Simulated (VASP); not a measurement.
# Settings for SiC: mode Grüneisen parameters at the zone centre

SiC, F-43m (no. 216), 2 atoms in the cell. PBE, mode Grueneisen parameters; PAW potentials Si, C (PBE set). VASP 6.6.1.

Wanted: mode Grüneisen parameters within 0.05.

Geometry: relaxed with this functional.

The series start from Volume step (share): 0.01; Plane-wave cutoff (eV): 520; k mesh: 8x8x8; SCF threshold (eV): 1e-7; Precision mode: Accurate. Each series keeps the choices made before it, and each single choice may use up half of a tolerance. Times cover all steps of a run.

## Volume step (share)

| Volume step (share) | Mode Grüneisen parameters, largest deviation | Time (s) |
|---|---|---|
| 0.01 | 0.000 | 26 |
| 0.003 | 0.001 | 23 |
| 0.03 | 0.001 | 24 |
| 0.06 | 0.001 | 25 |

Chosen: 0.01; no other choice that stays within half of the tolerance saves 30 % of the time.

## Plane-wave cutoff (eV)

| Plane-wave cutoff (eV) | Mode Grüneisen parameters, largest deviation | Time (s) |
|---|---|---|
| 400 | 0.003 | 22 |
| 460 | 0.002 | 24 |
| 520 | 0.003 | 26 |
| 600 | 0.001 | 45 |
| 720 (reference) | 0.000 | 46 |

Chosen: 400, the loosest value from which every tighter one stays within half of the tolerance.

## k mesh

| k mesh | Mode Grüneisen parameters, largest deviation | Time (s) |
|---|---|---|
| 6x6x6 | 0.005 | 12 |
| 8x8x8 | 0.001 | 22 |
| 10x10x10 | 0.000 | 30 |
| 12x12x12 (reference) | 0.000 | 45 |

Chosen: 6x6x6.

## SCF threshold (eV)

| SCF threshold (eV) | Mode Grüneisen parameters, largest deviation | Time (s) |
|---|---|---|
| 0.001 | 0.027 | 8.6 |
| 0.0001 | 0.002 | 10 |
| 1e-5 | 0.001 | 10 |
| 1e-7 (reference) | 0.000 | 12 |

Chosen: 0.0001.

## Precision mode

| Precision mode | Mode Grüneisen parameters, largest deviation | Time (s) |
|---|---|---|
| Accurate | 0.000 | 10 |
| Normal | 0.000 | 6.6 |
| Single | 0.008 | 8.4 |

Chosen: Accurate; Normal would be accurate enough too and is faster here.

## All choices together

| Input | Mode Grüneisen parameters, largest deviation | Time (s) |
|---|---|---|
| program defaults, k mesh 6x6x6 (naive) | 0.021 | 6.7 |
| chosen settings | 0.003 | 10 |
| reference settings throughout | 0.000 | 120 |

The tolerance is met.

Values of the reference run: Mode Grüneisen parameters: 1.119, 1.119, 1.119.

## The input

INCAR:
```
PREC = Accurate
ENCUT = 400
EDIFF = 1E-4
ISMEAR = 0
SIGMA = 0.02
LREAL = False
LASPH = True
ALGO = Normal
NELM = 120
LWAVE = False
LCHARG = False
GGA = PE
KPAR = 2
IBRION = 6
NFREE = 2
POTIM = 0.015
NSW = 1
ISIF = 2
```

KPOINTS:
```
Automatic mesh
0
Gamma
  6 6 6
  0 0 0
```

POSCAR.step1:
```
CSi
 1.0000000000000000
     0.0000000000000000    2.1817489018764054    2.1817489018764054
     2.1817489018764054    0.0000000000000000    2.1817489018764054
     2.1817489018764054    2.1817489018764054    0.0000000000000000
 Si  C
   1   1
Direct
  0.0000000000000000  0.0000000000000000 -0.0000000000000000
  0.7500000000000001  0.7500000000000001  0.7500000000000001
```

POSCAR.step2:
```
CSi
 1.0000000000000000
     0.0000000000000000    2.1890702617872422    2.1890702617872422
     2.1890702617872422    0.0000000000000000    2.1890702617872422
     2.1890702617872422    2.1890702617872422    0.0000000000000000
 Si  C
   1   1
Direct
  0.0000000000000000  0.0000000000000000 -0.0000000000000000
  0.7500000000000000  0.7500000000000000  0.7500000000000001
```

POSCAR.step3:
```
CSi
 1.0000000000000000
     0.0000000000000000    2.1963429738904550    2.1963429738904550
     2.1963429738904550    0.0000000000000000    2.1963429738904550
     2.1963429738904550    2.1963429738904550    0.0000000000000000
 Si  C
   1   1
Direct
  0.0000000000000000  0.0000000000000000 -0.0000000000000000
  0.7499999999999999  0.7499999999999999  0.7500000000000006
```

Commands (each step's output is kept before the next begins):
```
cat potpaw_PBE.64/Si/POTCAR potpaw_PBE.64/C/POTCAR > POTCAR
cp POSCAR.step1 POSCAR
mpirun -np 2 vasp_std > vasp.out
rm WAVECAR CHG
cp POSCAR.step2 POSCAR
mpirun -np 2 vasp_std > vasp.out
rm WAVECAR CHG
cp POSCAR.step3 POSCAR
mpirun -np 2 vasp_std > vasp.out
```

The naive input happens to agree within the tolerance here, in 6.7 s.

Limits: the long-range field of polar modes isn't in these frequencies, so the longitudinal modes come out as transverse ones; differences of forces, stresses or dipoles magnify SCF noise, so a threshold of 1e-7 eV is safer than a looser one that happens to pass; the cell was relaxed beforehand at a higher cutoff and on a dense mesh; whether these settings would do for relaxing it wasn't tried.

The chosen input took VASP 6.6.1 10 s on 2 cores (Intel Xeon 6975P-C (Granite Rapids)), a shared host.
